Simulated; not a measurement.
Structure: Ba2CaTeO6 built on the elpasolite prototype, at its r2SCAN minimum. The symmetry is Fm-3m (No. 225, cubic); conventional cell a = 8.409 Å, 14.87 Å³ an atom. Ba has 12 O at 2.98 Å; Ca has 6 O at 2.27 Å; Te has 6 O at 1.93 Å; O has 1 Te at 1.93 Å and 1 Ca at 2.27 Å and 4 Ba at 2.98 Å.

```cif
data_structure
_symmetry_space_group_name_H-M 'Fm-3m'
_symmetry_Int_Tables_number 225
_cell_length_a 8.4094
_cell_length_b 8.4094
_cell_length_c 8.4094
_cell_angle_alpha 90.000
_cell_angle_beta 90.000
_cell_angle_gamma 90.000
_cell_volume 594.69
loop_
_atom_site_label
_atom_site_type_symbol
_atom_site_symmetry_multiplicity
_atom_site_Wyckoff_symbol
_atom_site_fract_x
_atom_site_fract_y
_atom_site_fract_z
_atom_site_occupancy
Ba1 Ba 8 c 0.25000 0.75000 0.75000 1
Ca1 Ca 4 a 0.00000 0.00000 0.00000 1
Te1 Te 4 b 0.50000 0.00000 0.00000 1
O1 O 24 e 0.72949 0.00000 0.00000 1
```

4 runs of a PAW code on this cell differ in the functional (and in the settings that go with it). Levels are in eV from each run's valence top; v1 is the last filled band, c1 the first empty one.

Run A, mean stress 0.0 GPa (compression positive):
```
point     v5     v3     v1    c1    c2    c3
    Γ  -0.69   0.00   0.00  4.17  5.35  5.35
    X  -0.97  -0.92  -0.04  4.68  6.93  7.29
    U  -1.10  -0.75  -0.18  4.95  7.16  7.24
```

Run B, mean stress +3.9 GPa (compression positive):
```
point     v5     v3     v1    c1    c2    c3
    Γ  -0.69   0.00   0.00  3.50  4.81  4.81
    X  -0.97  -0.92  -0.04  4.02  6.38  6.66
    U  -1.09  -0.76  -0.18  4.29  6.60  6.63
```

Run C, mean stress -1.3 GPa (compression positive):
```
point     v5     v3     v1    c1    c2    c3
    Γ  -0.68   0.00   0.00  5.07  6.20  6.20
    X  -0.98  -0.94  -0.05  5.64  7.82  8.26
    U  -1.11  -0.77  -0.19  5.92  8.06  8.16
```

Run D, mean stress -0.9 GPa (compression positive):
```
point     v5     v3     v1    c1    c2    c3
    Γ  -0.68   0.00   0.00  5.22  6.38  6.38
    X  -0.99  -0.96  -0.05  5.87  8.03  8.43
    U  -1.12  -0.79  -0.19  6.15  8.27  8.38
```

**Question.** Match the runs to PBE, r2SCAN, r2SCANh, HSE06.

**Answer.** A is r2SCAN, B is PBE, C is r2SCANh, D is HSE06. In order of the gap: PBE 3.50, r2SCAN 4.17, r2SCANh 5.07, HSE06 5.22 eV. The stress vanishes for r2SCAN, which relaxed the cell.

Note: simulated data, non-magnetic, for a generated structure that need not be the stable one.

Spin-orbit coupling is left out, which matters wherever the heavy atoms make up the band edges.

The program warns that its thresholds are loose for a hybrid's stress.

The meshes of the hybrids are coarse, so their gaps aren't converged to the digits shown.

Wall times with 10 atoms in the input: PBE band structure, 4.7 s; r2SCAN single point, 4.9 s; PBE relaxation, 10 s; r2SCAN relaxation, 15 s; HSE06 single point, 84 s; r2SCANh single point, 1.9 min. They ran on 4 threads of Arm Neoverse V2. Launch command: `dft run input.yaml --threads 4 --pin off --max-ram 7372MiB --backend cpu --events-out ev --progress --plain --runs-dir out`. Each time covers all that its run computed. The hosts were shared with other jobs. The program was a development build.
